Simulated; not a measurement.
Te$_{2}$Pd (Merenskyite) from its elements: all-electron against pseudopotential results

```yaml
crystal:
  lattice:
    - [4.09824, 0.00000, 0.00000]
    - [-2.04912, 3.54918, 0.00000]
    - [0.00000, 0.00000, 5.22993]
  atoms:
    - { symbol: Te, position: [0.33333, 0.66667, 0.26220] }
    - { symbol: Te, position: [0.66667, 0.33333, 0.73780] }
    - { symbol: Pd, position: [0.00000, 0.00000, 0.00000] }
```

The cell comes from a relaxation on PAW files under the same functional, begun from a database entry that needn't be the ground state.

Computed with an electronic-structure code; functional PBE, scalar-relativistic. Settings: a Γ-centred 10×10×7 k mesh, Fermi–Dirac smearing of 0.05 eV, no spin polarisation. Methods: LAPW: all electrons, basis error target 0.5 meV/atom; PAW: frozen-core files, cutoff 420 eV.

The elements are taken as Pd fcc, Te trigonal Te, each relaxed on PAW files under the same functional and computed by the same method as the compound; zero-point and thermal terms are left out. PBE lacks dispersion, which leaves layered or molecular solids underbound, be they references or the compound itself.

Spin–orbit coupling is left out, which matters for the heavy atoms.

Question: What is the formation energy by LAPW, and how far do the other methods lie from it?

Answer: -0.326 eV/atom; PAW -0.9 meV/atom. The compound is bound against these elements; other compounds of the system weren't compared.

Question: Give the LAPW value for one formula unit in kJ/mol.

Answer: -0.326 eV/atom × 3 atoms × 96.485 kJ/(mol·eV) = -94.4 kJ/mol, at zero temperature and without zero-point motion.

Cost: of two timed runs behind this (inputs of 3 atoms), the shorter needed 8.4 s of wall time and the longer 70 s, on one thread of Intel Xeon Platinum 8488C (Sapphire Rapids). Launch command: `dft run input.yaml --threads 1 --pin off --max-ram 3072MiB --backend cpu --events-out ev --progress --plain --runs-dir out`. The hosts were shared with other jobs. The program was a development build.
